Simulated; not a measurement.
Theory: DFT PBE, scalar-relativistic, plane waves, PAW. Cutoff 420 eV, Γ-centred meshes of about 0.25 Å⁻¹ or finer for metals and 0.3 Å⁻¹ for insulators (2π included), Gaussian smearing. No spin polarisation.

These relaxed cells of BeZn3Te4 both derive from the wurtzite structure, more or less distorted, and differ in how Be and Zn are arranged on its sites.

Cell 1.

```xyz
8
Lattice="4.2689 0.0000 0.0000 -2.1344 3.6970 0.0000 0.0000 0.0000 14.0896" Properties=species:S:1:pos:R:3 pbc="T T T"
Be    0.0000    0.0000    3.4987
Zn    0.0000    0.0000   10.5394
Zn    0.0000    2.4646    0.0694
Zn    0.0000    2.4646    6.9112
Te    0.0000    0.0000    1.0351
Te    0.0000    0.0000    7.8738
Te    0.0000    2.4646    4.2376
Te    0.0000    2.4646   11.4965
```

Cell 2.

```xyz
16
Lattice="8.5268 0.0000 0.0000 0.0000 7.3824 0.0000 0.0000 0.0000 7.0237" Properties=species:S:1:pos:R:3 pbc="T T T"
Be    4.2634    1.2482    3.5064
Be    0.0000    6.1342    7.0182
Zn    0.0000    1.1799    3.5143
Zn    6.4044    2.4414    0.0123
Zn    2.1225    2.4414    0.0123
Zn    4.2634    6.2025    0.0025
Zn    2.1410    4.9410    3.5241
Zn    6.3859    4.9410    3.5241
Te    2.2442    2.4054    2.6841
Te    6.2826    2.4054    2.6841
Te    0.0000    1.0692    6.1909
Te    4.2634    1.2720    5.9785
Te    6.5076    4.9770    6.1959
Te    2.0192    4.9770    6.1959
Te    0.0000    6.1104    2.4667
Te    4.2634    6.3132    2.6790
```

**Question.** Which of the two orders is favoured, and by what margin per atom?

**Answer.** Cell 2 (Pmn2_1) is lower; cell 1 (P3m1) lies 21 meV/atom higher. Cell 2, 27.6 Å³/atom, gap 1.61 eV on its mesh: Be has 4 Te at 2.46–2.47 Å; Zn on a site of symmetry m has 4 Te at 2.67–2.69 Å; Zn on a site of symmetry 1 has 4 Te at 2.66–2.67 Å; Te on a site of symmetry 1 has 1 Be at 2.47 Å and 3 Zn at 2.67–2.69 Å; 2 more sites not described. Cell 1, 27.8 Å³/atom, gap 1.44 eV on its mesh: Be is surrounded by 4 Te at 2.46–2.57 Å; Zn on its first site is surrounded by 4 Te at 2.64–2.67 Å; Zn on its second site has 4 Te at 2.65–2.66 Å; Te on its first site has 1 Be at 2.46 Å and 3 Zn at 2.65 Å; 4 more sites not described.

These runs have no spin–orbit coupling, which can matter for Te. Kohn–Sham gaps at this level usually fall short of measured ones. The missing spin–orbit coupling can work the other way here. With atoms moved at random, cell 2 came back. Cell 1 had no clear such test and can be a saddle point. Other orderings may lie lower.

Time and hardware: 3 of the runs behind this (PBE cell relaxation; inputs of 8 to 16 atoms) needed 54 s to 8.7 min of wall time each, on one thread of Intel Xeon 6975P-C (Granite Rapids). Launch command: `dft run input.yaml --threads 1 --pin off --max-ram 2560MiB --backend cpu --events-out ev --progress --plain --runs-dir out`. The hosts were shared, and the program was a development build.
